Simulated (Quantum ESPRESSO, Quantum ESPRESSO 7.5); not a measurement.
# 2H-MoTe2, 2 layers, AA' stacking against a metal electrode: a series in the charge of the slab

Aim: how the results for 2H-MoTe2, 2 layers, AA' stacking against a metal electrode change with the charge of the slab.

Main program and level: Quantum ESPRESSO 7.5; plane-wave DFT, PBE, GBRV ultrasoft pseudopotentials (geometry by pw.x at PBE-D3(BJ), GBRV ultrasoft).

### 1. Set-up

The cell holds 6 atoms: 4 Te and 2 Mo. Its edges and angles: a = 3.550 Å, b = 3.550 Å, c = 26.748 Å, α = 90.0°, β = 90.0°, γ = 120.0°. It derives from MoTe2. Vacuum lies along c.

Set-up: The slab is relaxed neutral under PBE-D3(BJ), then held. ESM with bc3: vacuum below and a metal electrode about 6 Å above the top atoms. Fermi-Dirac smearing of 0.004 Ry and a dense mesh. Charges are set per cell from the starting area.

Members 2, 3, 4.5, 6, 7 and 8 took the same steps and show in the table alone.

### 2. Relaxing cell and ions of the reference

What the set-up leaves free in this member is relaxed.

The input, ref.relax.in:

```
&control
  prefix = 'ref.relax'
  outdir = './out'
  pseudo_dir = './pseudo'
  nstep = 80
  forc_conv_thr = 0.0004
  calculation = 'vc-relax'
  etot_conv_thr = 1e-06
/
&system
  ibrav = 0
  nat = 6
  ntyp = 2
  ecutwfc = 50
  ecutrho = 250
  vdw_corr = 'grimme-d3'
  dftd3_version = 4
  occupations = 'smearing'
  smearing = 'fd'
  degauss = 0.004
/
&electrons
  conv_thr = 1e-09
  mixing_beta = 0.4
  electron_maxstep = 120
  mixing_mode = 'plain'
/
&ions
/
&cell
  cell_dofree = '2Dxy'
  press_conv_thr = 0.3
/
ATOMIC_SPECIES
  Te  127.6000  te_pbe_v1.uspp.F.UPF
  Mo  95.9500  mo_pbe_v1.uspp.F.UPF
CELL_PARAMETERS angstrom
  3.55000000000000 0.00000000000000 0.00000000000000
  -1.77500000000000 3.07439018343476 0.00000000000000
  0.00000000000000 0.00000000000000 26.74820526129667
ATOMIC_POSITIONS crystal
  Te  0.333333333300 0.666666666700 0.299085487114
  Mo  0.000000000000 0.000000000000 0.369634194846
  Te  0.333333333300 0.666666666700 0.440182902577
  Te  0.000000000000 0.000000000000 0.559817097423
  Mo  0.333333333300 0.666666666700 0.630365805154
  Te  0.000000000000 0.000000000000 0.700914512886
K_POINTS automatic
  12 12 1 0 0 0
```

Command:

```bash
$ OMP_NUM_THREADS=1 mpirun -n 4 pw.x -nk 4 -in ref.relax.in > ref.relax.out
```

The log of the run:

```text
Program PWSCF v.7.5 starts
[citation notice left out]

     Parallel version (MPI & OpenMP), running on       4 processor cores
     Number of MPI processes:                 4
     Threads/MPI process:                     1

     MPI processes distributed on     1 nodes
[...]
Current dimensions of program PWSCF are:
     Max number of different atomic species (ntypx) = 10
     Max number of k-points (npk) =  40000
     Max angular momentum in pseudopotentials (lmaxx) =  4
     Message from routine setup:
     using ibrav=0 with symmetry is DISCOURAGED, use correct ibrav instead

     K-points division:     npool     =       4
     Subspace diagonalization in iterative solution of the eigenvalue problem:
     a serial algorithm will be used

     G-vector sticks info
     --------------------
     sticks:   dense  smooth     PW     G-vecs:    dense   smooth      PW
     Sum         769     613    187               131499    93743   15249

     Using Slab Decomposition

     bravais-lattice index     =            0
     lattice parameter (alat)  =       6.7085  a.u.
     unit-cell volume          =    1970.0561 (a.u.)^3
     number of atoms/cell      =            6
     number of atomic types    =            2
     number of electrons       =        52.00
     number of Kohn-Sham states=           31
     kinetic-energy cutoff     =      50.0000  Ry
     charge density cutoff     =     250.0000  Ry
     scf convergence threshold =      1.0E-09
     mixing beta               =       0.4000
     number of iterations used =            8  plain     mixing
     energy convergence thresh.=      1.0E-06
     force convergence thresh. =      4.0E-04
     press convergence thresh. =      3.0E-01
     Exchange-correlation= SLA  PW   PBE  PBE
                           (   1   4   3   4   0   0   0)
     nstep                     =           80

     celldm(1)=   6.708528  celldm(2)=   0.000000  celldm(3)=   0.000000
     celldm(4)=   0.000000  celldm(5)=   0.000000  celldm(6)=   0.000000

     crystal axes: (cart. coord. in units of alat)
               a(1) = (   1.000000   0.000000   0.000000 )
               a(2) = (  -0.500000   0.866025   0.000000 )
               a(3) = (   0.000000   0.000000   7.534706 )

     reciprocal axes: (cart. coord. in units 2 pi/alat)
               b(1) = (  1.000000  0.577350 -0.000000 )
               b(2) = (  0.000000  1.154701  0.000000 )
               b(3) = (  0.000000 -0.000000  0.132719 )

     PseudoPot. # 1 for Te read from file:
     ./pseudo/te_pbe_v1.uspp.F.UPF
     Pseudo is Ultrasoft + core correction, Zval =  6.0
     Generated by new atomic code, or converted to UPF format
     Using radial grid of  891 points,  5 beta functions with:
                l(1) =   0
                l(2) =   0
                l(3) =   1
                l(4) =   1
                l(5) =   2
     Q(r) pseudized with  6 coefficients,  rinner =    1.800   1.800   1.800
                                                       1.800   1.800

     PseudoPot. # 2 for Mo read from file:
     ./pseudo/mo_pbe_v1.uspp.F.UPF
     Pseudo is Ultrasoft + core correction, Zval = 14.0
     Generated by new atomic code, or converted to UPF format
     Using radial grid of  889 points,  6 beta functions with:
                l(1) =   0
                l(2) =   0
                l(3) =   1
                l(4) =   1
                l(5) =   2
                l(6) =   2
     Q(r) pseudized with  6 coefficients,  rinner =    1.000   1.000   1.000
                                                       1.000   1.000

     atomic species   valence    mass     pseudopotential
     Te                6.00   127.60000     Te( 1.00)
     Mo               14.00    95.95000     Mo( 1.00)

     12 Sym. Ops., with inversion, found ( 6 have fractional translation)

   Cartesian axes

     site n.     atom                  positions (alat units)
         1        Te     tau(   1) = (  -0.0000000   0.5773503   2.2535211  )
         2        Mo     tau(   2) = (   0.0000000   0.0000000   2.7850849  )
         3        Te     tau(   3) = (  -0.0000000   0.5773503   3.3166486  )
         4        Te     tau(   4) = (   0.0000000   0.0000000   4.2180571  )
         5        Mo     tau(   5) = (  -0.0000000   0.5773503   4.7496208  )
         6        Te     tau(   6) = (   0.0000000   0.0000000   5.2811846  )

     --------------------------------------------
     DFT-D3 Dispersion Correction (3-body terms):
     --------------------------------------------
       Reference C6 values for interpolation:

         atom   Coordination number   C6
         Mo         0.000          1691.79
         Mo         1.942          1004.01
         Mo        11.056           674.22
         Te         0.000           851.07
         Te         0.981           850.20
         Te         1.964           837.16

       Values used:

         atom   Coordination number  R0_AB[au]  C6      C8
         Te         4.400            3.676    837.16  84978.05
         Mo         7.304            3.547    674.22  77634.20
         Te         4.721            3.676    837.16  84978.05
         Te         4.721            3.676    837.16  84978.05
         Mo         7.304            3.547    674.22  77634.20
         Te         4.400            3.676    837.16  84978.05

         Molecular C6 ( Ry / a.u.^6 ) =     28103.30

     number of k points=    19  Fermi-Dirac smearing, width (Ry)=  0.0040
                       cart. coord. in units 2pi/alat
        k(    1) = (   0.0000000   0.0000000   0.0000000), wk =   0.0138889
        k(    2) = (   0.0000000   0.0962250   0.0000000), wk =   0.0833333
        k(    3) = (   0.0000000   0.1924501   0.0000000), wk =   0.0833333
        k(    4) = (   0.0000000   0.2886751   0.0000000), wk =   0.0833333
        k(    5) = (   0.0000000   0.3849002   0.0000000), wk =   0.0833333
        k(    6) = (   0.0000000   0.4811252   0.0000000), wk =   0.0833333
        k(    7) = (   0.0000000  -0.5773503   0.0000000), wk =   0.0416667
        k(    8) = (   0.0833333   0.1443376   0.0000000), wk =   0.0833333
        k(    9) = (   0.0833333   0.2405626   0.0000000), wk =   0.1666667
        k(   10) = (   0.0833333   0.3367877   0.0000000), wk =   0.1666667
[...]
k(   19) = (   0.3333333   0.5773503   0.0000000), wk =   0.0277778

     Dense  grid:   131499 G-vectors     FFT dimensions: (  36,  36, 256)

     Smooth grid:    93743 G-vectors     FFT dimensions: (  36,  36, 240)

     Estimated max dynamical RAM per process >     237.02 MB

[...]
DFT-D3 Dispersion         =      -0.19547305 Ry

     convergence has been achieved in  10 iterations

     negative rho (up, down):  2.504E-03 0.000E+00

     Forces acting on atoms (cartesian axes, Ry/au):

     atom    1 type  1   force =    -0.00000000   -0.00000000    0.01372806
     atom    2 type  2   force =    -0.00000000    0.00000000    0.00042924
     atom    3 type  1   force =    -0.00000000    0.00000000   -0.01323732
     atom    4 type  1   force =     0.00000000    0.00000000    0.01323732
     atom    5 type  2   force =     0.00000000   -0.00000000   -0.00042924
     atom    6 type  1   force =     0.00000000    0.00000000   -0.01372806

     Total force =     0.026977     Total SCF correction =     0.000030

     Computing stress (Cartesian axis) and pressure

     negative rho (up, down):  2.504E-03 0.000E+00
          total   stress  (Ry/bohr**3)                   (kbar)     P=       -9.71
  -0.00004663   0.00000000   0.00000000           -6.86        0.00        0.00
   0.00000000  -0.00004663   0.00000000            0.00       -6.86        0.00
  -0.00000000  -0.00000000  -0.00010481           -0.00       -0.00      -15.42

     Energy error            =      4.5E-03 Ry
     Gradient error          =      1.4E-02 Ry/Bohr
     Cell gradient error     =      6.9E+00 kbar

     number of scf cycles    =   3
     number of bfgs steps    =   2

     enthalpy           old  =    -384.9658095080 Ry
     enthalpy           new  =    -384.9702863496 Ry

     CASE: enthalpy          _new < enthalpy          _old

     new trust radius        =       0.0421598302 bohr
     new conv_thr            =       0.0000000003 Ry

     new unit-cell volume =   1926.20484 a.u.^3 (   285.43411 Ang^3 )
     density =      4.08569 g/cm^3

CELL_PARAMETERS (angstrom)
   3.510268159   0.000000000   0.000000000
  -1.755134080   3.039981400   0.000000000
   0.000000000   0.000000000  26.748205261

ATOMIC_POSITIONS (crystal)
Te               0.3333333333        0.6666666667        0.3015116856
Mo               0.0000000000        0.0000000000        0.3695975484
Te               0.3333333333        0.6666666667        0.4378299728
Te               0.0000000000        0.0000000000        0.5621700272
Mo               0.3333333333        0.6666666667        0.6304024516
Te               0.0000000000        0.0000000000        0.6984883144

[...]
NEW-OLD atomic charge density approx. for the potential
     New effective cutoffs (rho, wfc):  255.44   51.12

     negative rho (up, down):  2.424E-03 0.000E+00

     total cpu time spent up to now is      207.5 secs

     per-process dynamical memory:   136.0 Mb

[...]
!    total energy              =    -384.97164436 Ry
[...]
Total force =     0.001776     Total SCF correction =     0.000017
[...]
number of bfgs steps    =   3
[...]
new trust radius        =       0.0036378934 bohr
[...]
!    total energy              =    -384.97165835 Ry
[...]
Total force =     0.001557     Total SCF correction =     0.000015
[...]
number of bfgs steps    =   4
[...]
new trust radius        =       0.0022248305 bohr
[...]
!    total energy              =    -384.97166480 Ry
[...]
Total force =     0.001757     Total SCF correction =     0.000013
[...]
number of bfgs steps    =   5
[...]
new trust radius        =       0.0024473136 bohr
[...]
!    total energy              =    -384.97173326 Ry
[...]
Total force =     0.002086     Total SCF correction =     0.000009
[...]
number of bfgs steps    =  13
[...]
new trust radius        =       0.0136539609 bohr
[...]
Self-consistent Calculation

     iteration #  1     ecut=    50.00 Ry     beta= 0.40
     Davidson diagonalization with overlap
     ethr =  1.00E-06,  avg # of iterations =  6.0

     Threshold (ethr) on eigenvalues was too large:
     Diagonalizing with lowered threshold

     Davidson diagonalization with overlap
     ethr =  3.38E-08,  avg # of iterations =  4.3

     negative rho (up, down):  2.571E-03 0.000E+00

     total cpu time spent up to now is      806.9 secs

     total energy              =    -384.97174368 Ry
     estimated scf accuracy    <       0.00003505 Ry

[...]
iteration # 11     ecut=    50.00 Ry     beta= 0.40
[...]
negative rho (up, down):  2.571E-03 0.000E+00

[...]
End of self-consistent calculation

          k = 0.0000 0.0000 0.0000 ( 11735 PWs)   bands (ev):

   -57.8342 -57.8342 -31.9959 -31.9959 -31.8620 -31.8620 -31.8620 -31.8620
    -9.9398  -9.7347  -9.0393  -8.7591  -2.5950  -1.8684   0.4108   1.2685
     1.2685   1.2762   1.2762   1.6457   2.0354   2.0354   2.0576   2.0576
     2.2143   3.0182   5.9259   5.9260   6.0195   6.0195   6.1915

          k =-0.0000 0.0971 0.0000 ( 11813 PWs)   bands (ev):

   -57.8336 -57.8336 -31.9941 -31.9941 -31.8707 -31.8707 -31.8640 -31.8640
    -9.8424  -9.6379  -8.9673  -8.6925  -2.4892  -1.7644   0.3388   1.0403
     1.0566   1.3464   1.3562   1.3579   1.9009   1.9274   2.0101   2.1574
     2.2536   2.9699   5.5517   5.6172   5.6968   5.7621   5.8740

          k =-0.0000 0.1941 0.0000 ( 11833 PWs)   bands (ev):

   -57.8318 -57.8318 -31.9892 -31.9892 -31.8943 -31.8943 -31.8696 -31.8696
    -9.5588  -9.3572  -8.7581  -8.4997  -2.1944  -1.4811   0.1184   0.4288
     0.4754   0.8145   1.5545   1.5829   1.5863   1.6159   1.8298   2.1323
     2.2244   2.6426   4.8171   4.9438   5.0772   5.2457   5.4329

          k =-0.0000 0.2912 0.0000 ( 11821 PWs)   bands (ev):

   -57.8295 -57.8295 -31.9824 -31.9824 -31.9264 -31.9264 -31.8772 -31.8772
    -9.1177  -8.9242  -8.4352  -8.2064  -1.8074  -1.1654  -0.4601  -0.3152
    -0.2179   0.0969   1.1934   1.2389   1.4432   1.8482   1.8844   1.9277
     2.0383   2.1535   4.2732   4.5464   4.9405   5.0135   5.1354

          k =-0.0000 0.3882 0.0000 ( 11791 PWs)   bands (ev):

   -57.8271 -57.8271 -31.9756 -31.9756 -31.9582 -31.9582 -31.8848 -31.8848
    -8.5816  -8.4077  -8.0508  -7.8683  -1.7679  -1.5178  -1.1707  -0.8907
    -0.7143  -0.3799   0.8662   0.9189   1.1411   1.5017   1.8434   1.9702
     2.2123   2.2957   4.2202   4.5072   4.5761   4.7206   5.3197

          k =-0.0000 0.4853 0.0000 ( 11737 PWs)   bands (ev):

   -57.8253 -57.8253 -31.9814 -31.9814 -31.9707 -31.9707 -31.8903 -31.8903
    -8.0797  -7.9456  -7.7061  -7.5878  -2.4098  -2.2343  -1.6399  -1.5235
    -0.7267  -0.3149   0.6506   0.7077   1.0486   1.2793   1.9207   2.0498
     2.4471   2.5856   4.3922   4.4121   4.4664   4.6364   5.6591

[...]
the Fermi energy is     3.4342 ev

!    total energy              =    -384.97175526 Ry
     estimated scf accuracy    <          4.4E-12 Ry
     smearing contrib. (-TS)   =      -0.00000256 Ry
     internal energy E=F+TS    =    -384.97175270 Ry

     The total energy is F=E-TS. E is the sum of the following terms:
     one-electron contribution =   -2177.57070447 Ry
     hartree contribution      =    1096.38978569 Ry
     xc contribution           =     -96.67871509 Ry
     ewald contribution        =     793.08501453 Ry
     DFT-D3 Dispersion         =      -0.19713336 Ry

     convergence has been achieved in  11 iterations

     negative rho (up, down):  2.571E-03 0.000E+00

     Forces acting on atoms (cartesian axes, Ry/au):

     atom    1 type  1   force =    -0.00000000   -0.00000000   -0.00097066
     atom    2 type  2   force =     0.00000000    0.00000000    0.00085344
     atom    3 type  1   force =     0.00000000   -0.00000000    0.00097628
     atom    4 type  1   force =    -0.00000000    0.00000000   -0.00097628
     atom    5 type  2   force =    -0.00000000
```

Elapsed: 19 min, on 4 MPI ranks of Arm Neoverse V1, shared host; peak memory 1 GiB; 77 min of CPU time.

The steps of the relaxation:

```
step  energy less that of the first step (eV)  largest force (eV/Å)  volume (Å³)
   1                                   0.0000                0.9853       291.93
   2                                  -0.0901                0.6940       289.82
   3                                  -0.1511                0.3530       287.56
   4                                  -0.1695                0.0228       285.43
   5                                  -0.1697                0.0235       285.67
   6                                  -0.1698                0.0296       285.82
   7                                  -0.1699                0.0308       285.97
   8                                  -0.1701                0.0277       286.21
   9                                  -0.1702                0.0194       286.51
  10                                  -0.1703                0.0191       286.75
  11                                  -0.1703                0.0224       286.83
  12                                  -0.1704                0.0244       286.88
  13                                  -0.1705                0.0260       286.92
  14                                  -0.1707                0.0266       286.95
  15                                  -0.1710                0.0251       286.95
  16                                  -0.1714                0.0289       286.89
  17                                  -0.1716                0.0222       286.75
  18                                  -0.1716                0.0132       286.68
  19                                  -0.1716                0.0093       286.65
  20                                  -0.1715                0.0090       286.65
```

```
cell as run  before  after  change
      a (Å)   3.550  3.518  -0.9 %
      b (Å)   3.550  3.518  -0.9 %
```

The atoms that moved most (Å, along periodic axes as changes of fractional coordinates times the final cell, across vacuum about the mean position):

```
atom     dx     dy      dz  length
 Te6  0.000  0.000  -0.111   0.111
 Te1  0.000  0.000   0.111   0.111
 Mo2  0.000  0.000   0.042   0.042
 Mo5  0.000  0.000  -0.042   0.042
 Te4  0.000  0.000   0.024   0.024
 Te3  0.000  0.000  -0.024   0.024
```

Final coordinates:

```cif
data_structure
_symmetry_space_group_name_H-M 'P 1'
_symmetry_Int_Tables_number 1
_cell_length_a 3.5177
_cell_length_b 3.5177
_cell_length_c 26.7482
_cell_angle_alpha 90.000
_cell_angle_beta 90.000
_cell_angle_gamma 120.000
_cell_volume 286.65
loop_
_atom_site_label
_atom_site_type_symbol
_atom_site_fract_x
_atom_site_fract_y
_atom_site_fract_z
_atom_site_occupancy
Te1 Te 0.33333 0.66667 0.30324 1
Mo2 Mo 0.00000 0.00000 0.37121 1
Te3 Te 0.33333 0.66667 0.43929 1
Te4 Te 0.00000 0.00000 0.56071 1
Mo5 Mo 0.33333 0.66667 0.62879 1
Te6 Te 0.00000 0.00000 0.69676 1
```

 The last row is no step: it is a fresh SCF in the final cell with a new plane-wave basis, +0 meV from the row before.

Numbers from this step:

- free energy: -5237.8080 eV
- Fermi energy: 3.453 eV

[end of part 1 of 3]

[Logs are printed without paths, hosts, clocks, repeated set-up lines and the standing remarks that a program may print on its own settings, such as how far it seeks lower states.]

[Hosts, paths, dates, database ids (printed as entryN), source tags and the programs' standing remarks are cut or masked in the printed files.]

[Maps of the electrostatic potential energy from the unnamed code leave out the sawtooth potential of an applied field or a dipole correction, so their vacuum need not be flat; planar profiles and work functions include it.]
